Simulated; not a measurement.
**NiS2: a single-point run**

The task is a single-point run on NiS2. The structure is shown as the input types it. The cell is built on a prototype (CdCl2 type) and needn't be the phase found in nature.

Method: density functional or hybrid calculation with the settings of its input, plane waves (as first typed).

2 further runs of the same task are left out: 1 for a known fault of the program, 1 that didn't finish.

## (1) The structure to begin with

The structure is trigonal, space group R-3m (No. 166). Conventional cell: a = 3.310 Å, b = 3.310 Å, c = 15.934 Å, α = 90.00°, β = 90.00°, γ = 120.00°. Ni (site symmetry -3m) has 6 S at 2.25 Å as nearest neighbours. S (site symmetry 3m) is surrounded by 3 Ni at 2.25 Å.

Coordinates:

```
Ni S
1.0
     1.65507    0.95555    5.31124
    -1.65507    0.95555    5.31124
     0.00000   -1.91110    5.31124
Ni S
1 2
Direct
  0.00000 0.00000 0.00000
  0.25937 0.25937 0.25937
  0.74063 0.74063 0.74063
```

## (2) The calculation

Contents of input.yaml:

```yaml
crystal:
  lattice:
    - [1.6550653282, 0.9555524128, 5.3112369122]
    - [-1.6550653282, 0.9555524128, 5.3112369122]
    - [0.0, -1.9111048255, 5.3112369122]
  atoms:
    - { symbol: Ni, position: [0.0, 0.0, 0.0] }
    - { symbol: S, position: [0.2593667116, 0.2593667116, 0.2593667116] }
    - { symbol: S, position: [0.7406332884, 0.7406332884, 0.7406332884] }
kpoints:
  mp_grid: { grid: [6, 6, 6] }
hamiltonian:
  xc: r2scan
scf:
  occupations: { method: fermi_dirac, width: 0.02 }
  n_extra_bands: 4
  n_bands: 12
output:
  forces: true
  stress: true
  eigenvalues: true
```

Launch:

```bash
$ dft run input.yaml --threads 4 --pin off --max-ram 3686MiB --backend cpu --events-out ev --progress --plain --runs-dir out
```

What happens when this is run?

The run ended at the input check. Its message: «line 17 column 3: unknown field `n_bands`, expected one of max_iter, algorithm, n_extra_bands, self_checks, convergence, ...»

Look at the input: scf.n_bands is 12. A setting was typed under another program's name, or in the wrong section.

What to do: delete scf.n_bands.
